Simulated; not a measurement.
# Thickness series of a Ag/SiC/Ti junction, part 2 of 6

Wanted: T(E), the conductance and its decay constant for Ag/SiC/Ti. The lower electrode is Ag fcc(111), the upper one Ti hcp(0001); the barrier is SiC wurtzite(0001) (whole bilayers). In the first transport cell, after relaxation, the nearest pair of electrode and barrier is Ag–C at 2.20 Å, along the normal, at the lower face and Ti–Si at 2.69 Å, at a slant, at the upper one. All share a net of side 2.934 Å, which strains the lower electrode by +0.0 %, the upper one by +0.1 % and the barrier by -5.1 %, against typed lattice constants near PBE's. The first steps treat the bulk electrodes alone.

PBE DFT, plane waves, PAW files (the session's first sound run).

So far: The starting structure; The strained electrode, 3 atoms, electrode Ag fcc(111); Layer spacing of the electrode, 2 atoms, electrode Ti hcp(0001).

### 4. Relaxing the interfaces

System of this step: Ag/SiC/Ti. The cell holds 16 atoms: 4 Ag, 4 C, 4 Si and 4 Ti. Its edges and angles: a = 2.934 Å, b = 2.934 Å, c = 43.116 Å, α = 90.0°, β = 90.0°, γ = 120.0°. Vacuum lies along c.

Tunnelling depends exponentially on distance, so the interfaces are relaxed first. A short slab in vacuum serves: only the barrier and the layers next to it are taken over, and later cells can add or drop layers in the barrier's middle. The dipole correction removes the field that unlike faces would set up across the vacuum.

input.yaml

```yaml
crystal:
  lattice:
    - [2.934, 0.0, 0.0]
    - [-1.467, 2.5409185347, 0.0]
    - [0.0, 0.0, 43.1156229167]
  atoms:
    - { symbol: Ag, position: [0.0, 0.0, 0.1855475918] }
    - { symbol: Ag, position: [0.33333333, 0.66666667, 0.2411257166] }
    - { symbol: Ag, position: [0.66666667, 0.33333333, 0.2967038414] }
    - { symbol: Ag, position: [0.0, 0.0, 0.3522819662] }
    - { symbol: C, position: [0.0, 0.0, 0.4046991608] }
    - { symbol: Si, position: [0.33333333, 0.66666667, 0.4196739707] }
    - { symbol: C, position: [0.33333333, 0.66666667, 0.4655723718] }
    - { symbol: Si, position: [0.0, 0.0, 0.4805471817] }
    - { symbol: C, position: [0.0, 0.0, 0.5264455827] }
    - { symbol: Si, position: [0.33333333, 0.66666667, 0.5414203926] }
    - { symbol: C, position: [0.33333333, 0.66666667, 0.5873187936] }
    - { symbol: Si, position: [0.0, 0.0, 0.6022936035] }
    - { symbol: Ti, position: [0.33333333, 0.66666667, 0.6528326983] }
    - { symbol: Ti, position: [0.66666667, 0.33333333, 0.7067059349] }
    - { symbol: Ti, position: [0.33333333, 0.66666667, 0.7605791716] }
    - { symbol: Ti, position: [0.66666667, 0.33333333, 0.8144524082] }
kpoints:
  mp_grid: { grid: [12, 12, 1] }
scf:
  occupations: { method: fermi_dirac, width: 0.1 }
  max_iter: 150
hamiltonian:
  xc: pbe
efield:
  axis: 3
  dipole_correction: true
relax:
  f_tol: 0.04
  max_steps: 60
output:
  forces: true
```

Started as:

```
dft run input.yaml --threads 4 --pin off --max-ram 12288MiB --backend cpu --events-out ev --progress --plain --runs-dir out
```

Numbers of over 12 decimals in the logs are rounded to 6 here.

What it wrote:

```text
[...]
Crystal: 16 atoms, lattice volume = 321.429 Å³
Basis set: ecut = 420 eV, 6217 PW (Γ), exchange–correlation on 40×40×600 points (8 copies of the dense FFT grid, shifted against one another)
Bands: 94, of which v1, the nominal top of the filled ones, is band 78 counted from 1 (77 counted from 0)
Symmetry: 6 space group operations
[...]
k-points: 19 of 144 (time reversal used)
[...]
SCF iter   1: F=—  HF=-43906.003774 eV  |F-HF|=—  |Δ(HF+E_count)|=         —  Δρ=7.51e-3  dr2=1.05e1  ethr=1.77e-3  p=0.024 e·Å  D=1.34e-2 V/Å  ΔV_dip=-0.58 eV  dr2_dipole=7.02e0  V_vac-E_F(+/−)=4.18/4.75 eV  ⟨swp⟩=8.4  Hψ=8177  notcnv=0  defer=2
efield: sawtooth ramp at fractional position 0.9500 (placed from the atoms, in the widest stretch of the axis that holds none; the zero of the levels goes with the place), width 0.1000; the density the first Hamiltonian is built on has a dipole p = 0.024 e·Å; the dipole correction subtracts the counter field D = 1.34e-2 V/Å, which shifts the + side's vacuum level by -0.58 eV against the − side's; the planar-averaged density in the ramp window peaks in size at 1.8e-4 e/Å³
[...]
SCF iter   2: F=—  HF=-43905.897706 eV  |F-HF|=—  |Δ(HF+E_count)|=   1.06e-1  Δρ=3.61e-3  dr2=8.58e-1  ethr=1.77e-3  p=-0.003 e·Å  D=-1.72e-3 V/Å  ΔV_dip=0.07 eV  dr2_dipole=1.25e-1  V_vac-E_F(+/−)=4.37/4.30 eV  ⟨swp⟩=2.2  Hψ=2271  notcnv=0  defer=8
[...]
SCF iter   7: F=-43905.877539 eV  HF=-43905.877559 eV  |F-HF|=2.07e-5  |Δ(HF+E_count)|=   2.46e-6  Δρ=3.75e-5  dr2=2.01e-5  ethr=2.56e-8  p=-0.001 e·Å  D=-3.05e-4 V/Å  ΔV_dip=0.01 eV  dr2_dipole=5.61e-6  V_vac-E_F(+/−)=4.43/4.41 eV  ⟨swp⟩=4.1  Hψ=5657  notcnv=0
WARN: efield: at this solve's end the planar-averaged density reaches 2.19e-5 e/Å³ inside the ramp window [0.9268, 0.0732] (bound 1e-5 e/Å³); the window's nearer edge stands 4.84 Å from this solve's nearest atom along the axis. Its work functions, free energy, forces, stress, dipole, levels and responses can be off, and this figure does not tell by how much. A short vacuum, a low `basis.ecutwfc` or `basis.ecutrho_ratio` and negative occupations (`scf.occupations.method`) can put density there. See the manual's quickstart, § The vacuum guard
SCF 1 converged in 7 iterations: F = -43905.877539 eV  dr2 = 2.01e-5
[...]
relax step   1: F+E_penalty+E_count = -43905.87753881 eV  Δ(F+E_penalty+E_count) = +0.000e0 eV  max|allowed force component| = 9.434e-1 eV/Å  Δτ_max = 0.0000 Å  (7 SCF iters, dr2 threshold 4.00e-5 eV, accepted)
[...]
SCF iter   1: F=—  HF=-43906.187314 eV  |F-HF|=—  |Δ(HF+E_count)|=         —  Δρ=1.28e-2  dr2=2.77e0  ethr=1.75e-3  p=-0.001 e·Å  D=-3.07e-4 V/Å  ΔV_dip=0.01 eV  dr2_dipole=2.06e-1  V_vac-E_F(+/−)=4.43/4.41 eV  ⟨swp⟩=1.0  Hψ=6516  notcnv=0  defer=6
efield: sawtooth ramp at fractional position 0.9500 (handed on by an earlier solve), width 0.1000; the density the first Hamiltonian is built on has a dipole p = -0.001 e·Å; the dipole correction subtracts the counter field D = -3.07e-4 V/Å, which shifts the + side's vacuum level by +0.01 eV against the − side's; the planar-averaged density in the ramp window peaks in size at 1.4e-5 e/Å³
[...]
SCF iter   2: F=—  HF=-43906.070600 eV  |F-HF|=—  |Δ(HF+E_count)|=   1.17e-1  Δρ=8.23e-3  dr2=7.51e-1  ethr=1.75e-3  p=0.016 e·Å  D=8.89e-3 V/Å  ΔV_dip=-0.38 eV  dr2_dipole=5.68e-2  V_vac-E_F(+/−)=4.11/4.50 eV  ⟨swp⟩=2.9  Hψ=2846  notcnv=0  defer=8
[...]
SCF iter   7: F=-43906.000972 eV  HF=-43906.000982 eV  |F-HF|=1.03e-5  |Δ(HF+E_count)|=   2.77e-5  Δρ=5.22e-5  dr2=2.13e-5  ethr=3.57e-8  p=0.003 e·Å  D=1.65e-3 V/Å  ΔV_dip=-0.07 eV  dr2_dipole=1.99e-6  V_vac-E_F(+/−)=4.34/4.41 eV  ⟨swp⟩=5.0  Hψ=5799  notcnv=0
[...]
SCF 2 converged in 7 iterations: F = -43906.000972 eV  dr2 = 2.13e-5
[...]
relax step   2: F+E_penalty+E_count = -43906.00097181 eV  Δ(F+E_penalty+E_count) = -1.234e-1 eV  max|allowed force component| = 5.801e-1 eV/Å  Δτ_max = 0.1943 Å  (7 SCF iters, dr2 threshold 5.56e-5 eV, accepted)
SCF iter   1: F=—  HF=-43906.163335 eV  |F-HF|=—  |Δ(HF+E_count)|=         —  Δρ=1.26e-2  dr2=8.35e0  ethr=3.10e-3  p=0.003 e·Å  D=1.65e-3 V/Å  ΔV_dip=-0.07 eV  dr2_dipole=2.99e0  V_vac-E_F(+/−)=4.31/4.38 eV  ⟨swp⟩=4.9  Hψ=4404  notcnv=0  defer=6
[...]
SCF iter   7: F=-43906.035522 eV  HF=-43906.035526 eV  |F-HF|=4.14e-6  |Δ(HF+E_count)|=   9.45e-7  Δρ=3.04e-5  dr2=9.81e-6  ethr=1.35e-8  p=0.002 e·Å  D=9.46e-4 V/Å  ΔV_dip=-0.04 eV  dr2_dipole=1.14e-6  V_vac-E_F(+/−)=4.37/4.41 eV  ⟨swp⟩=5.0  Hψ=6109  notcnv=0
[...]
SCF 3 converged in 7 iterations: F = -43906.035522 eV  dr2 = 9.81e-6
relax step   3: F+E_penalty+E_count = -43906.03552211 eV  Δ(F+E_penalty+E_count) = -3.455e-2 eV  max|allowed force component| = 1.921e-1 eV/Å  Δτ_max = 0.1378 Å  (7 SCF iters, dr2 threshold 2.10e-5 eV, accepted)
[...]
relax step   4: F+E_penalty+E_count = -43906.03339391 eV  Δ(F+E_penalty+E_count) = +2.128e-3 eV  max|allowed force component| = 3.540e-1 eV/Å  Δτ_max = 0.0512 Å  (7 SCF iters, dr2 threshold 4.05e-6 eV, rejected (line search))
[...]
relax step   5: F+E_penalty+E_count = -43906.03856568 eV  Δ(F+E_penalty+E_count) = -3.044e-3 eV  max|allowed force component| = 8.501e-2 eV/Å  Δτ_max = 0.0256 Å  (8 SCF iters, accepted)
SCF iter   1: F=—  HF=-43906.039726 eV  |F-HF|=—  |Δ(HF+E_count)|=         —  Δρ=8.87e-4  dr2=3.35e-2  ethr=9.72e-5  p=0.001 e·Å  D=6.65e-4 V/Å  ΔV_dip=-0.03 eV  dr2_dipole=7.38e-4  V_vac-E_F(+/−)=4.39/4.42 eV  ⟨swp⟩=2.1  Hψ=2594  notcnv=0  defer=14
[...]
SCF iter   7: F=-43906.038842 eV  HF=-43906.038842 eV  |F-HF|=4.18e-9  |Δ(HF+E_count)|=   7.37e-8  Δρ=3.02e-6  dr2=5.74e-8  ethr=6.41e-11  p=0.001 e·Å  D=6.47e-4 V/Å  ΔV_dip=-0.03 eV  dr2_dipole=2.44e-10  V_vac-E_F(+/−)=4.38/4.41 eV  ⟨swp⟩=5.0  Hψ=6473  notcnv=0
[...]
SCF 6 converged in 7 iterations: F = -43906.038842 eV  dr2 = 5.74e-8
relax step   6: F+E_penalty+E_count = -43906.03884219 eV  Δ(F+E_penalty+E_count) = -2.765e-4 eV  max|allowed force component| = 3.454e-2 eV/Å  Δτ_max = 0.0085 Å  (7 SCF iters, accepted)
SCF converged after 7 iterations
Free energy (F): -43906.038842 eV
[...]
Internal energy: -43905.773312 eV  (E = F + TS)
E sigma→0 (E₀):  -43905.906077 eV
Entropy (-TS):   -0.265530 eV (-16.596 meV/atom)
Fermi energy:    7.670927 eV
Dipole field:    D = 0.000630 V/Å  (p = 0.001119 e·Å, saw-weighted, corrected)
Work function:   Φ+ = 4.3845 eV   Φ− = 4.4118 eV
Levels:          The Fermi level and band energies are counted from a zero that moves with the ramp; work functions are not
Vacuum region:   at the solve's end the planar-averaged density reaches 1.12e-5 e/Å³ inside the ramp window [0.9268, 0.0732] (bound 1e-5 e/Å³), and -2.33e-6 e/Å³ on another of its planes
[...]
--- Forces (eV/Å), atoms counted from 1 ---
  atom   1  Ag     0.00000000     0.00000000    -0.00054913
  atom   2  Ag    -0.00000000    -0.00000000     0.00029071
  atom   3  Ag     0.00000000     0.00000000    -0.00144041
  atom   4  Ag    -0.00000000    -0.00000000     0.00730636
  atom   5  C     -0.00000000    -0.00000000    -0.01508496
  atom   6  Si     0.00000000     0.00000000     0.01993381
  atom   7  C      0.00000000     0.00000000    -0.02968129
  atom   8  Si    -0.00000000    -0.00000000     0.02876692
  atom   9  C     -0.00000000    -0.00000000    -0.00433688
  atom  10  Si     0.00000000     0.00000000    -0.02066375
  atom  11  C      0.00000000     0.00000000     0.03454205
  atom  12  Si    -0.00000000    -0.00000000    -0.01933649
  atom  13  Ti    -0.00000000    -0.00000000     0.00044516
  atom  14  Ti     0.00000000     0.00000000     0.00271394
  atom  15  Ti    -0.00000000    -0.00000000    -0.00270151
  atom  16  Ti     0.00000000     0.00000000    -0.00018725
  max |Σ_I F_I| component: 1.73e-5 eV/Å
--- Relaxed structure (6 steps of the walk, 5 accepted, 0 SCFs on fresh bases) ---
  F+E_penalty+E_count = -43906.03884219 eV   max|allowed force component| = 3.454e-2 eV/Å
  atoms:
    - { symbol: Ag, position: [3.3478924965788964e-17, -5.898059818321144e-17, 0.190810] }
    - { symbol: Ag, position: [0.333333, 0.666667, 0.245746] }
    - { symbol: Ag, position: [0.666667, 0.333333, 0.300883] }
    - { symbol: Ag, position: [3.1773511537524003e-17, -5.898059818321144e-17, 0.355976] }
    - { symbol: C, position: [3.0356025074893915e-17, -5.898059818321144e-17, 0.407090] }
    - { symbol: Si, position: [0.333333, 0.666667, 0.421182] }
    - { symbol: C, position: [0.333333, 0.666667, 0.465943] }
    - { symbol: Si, position: [2.82915571177054e-17, -5.898059818321144e-17, 0.481040] }
    - { symbol: C, position: [2.668825499644431e-17, -5.898059818321144e-17, 0.525464] }
    - { symbol: Si, position: [0.333333, 0.666667, 0.540609] }
    - { symbol: C, position: [0.333333, 0.666667, 0.584843] }
    - { symbol: Si, position: [2.599825232814742e-17, -5.898059818321144e-17, 0.600678] }
    - { symbol: Ti, position: [0.333333, 0.666667, 0.649272] }
    - { symbol: Ti, position: [0.666667, 0.333333, 0.702018] }
    - { symbol: Ti, position: [0.333333, 0.666667, 0.758145] }
    - { symbol: Ti, position: [0.666667, 0.333333, 0.808503] }
```

It took 78 s on 4 threads of Arm Neoverse V1, shared host; peak memory 1.2 GiB; 5.1 min of CPU time.

The steps of the relaxation:

```
step  energy less that of the first step (eV)  largest force component (eV/Å)
   1                                   0.0000                          0.9434
   2                                  -0.1234                          0.5801
   3                                  -0.1580                          0.1921
   4                                  -0.1559                          0.3540
   5                                  -0.1610                          0.0850
   6                                  -0.1613                          0.0345
```

Relaxation step 4 was tried and not accepted.

Forces are held to the 6 operations that the run works with; a distortion that breaks them can't arise in this run.

The atoms that moved most (Å):

```
atom     dx     dy      dz  length
Ti16  0.000  0.000  -0.257   0.257
 Ag1  0.000  0.000   0.227   0.227
Ti14  0.000  0.000  -0.202   0.202
 Ag2  0.000  0.000   0.199   0.199
 Ag3  0.000  0.000   0.180   0.180
 Ag4  0.000  0.000   0.159   0.159
Ti13  0.000  0.000  -0.154   0.154
 C11  0.000  0.000  -0.107   0.107
```

This step gave:

```yaml
free_energy: -43906.0388 eV
fermi_energy: 7.671 eV
```

The largest force component on a free atom ends at 0.035 eV/Å. At one or more of this run's solves the program warned of density in the dipole ramp over its bound, where dipole, forces and levels can be off.

(Continued in part 3 of 6.)

[Logs are printed without paths, hosts, clocks, repeated set-up lines and the standing remarks that a program may print on its own settings, such as how far it seeks lower states.]

[Hosts, paths, dates, database ids (printed as entryN), source tags and the programs' standing remarks are cut or masked in the printed files.]
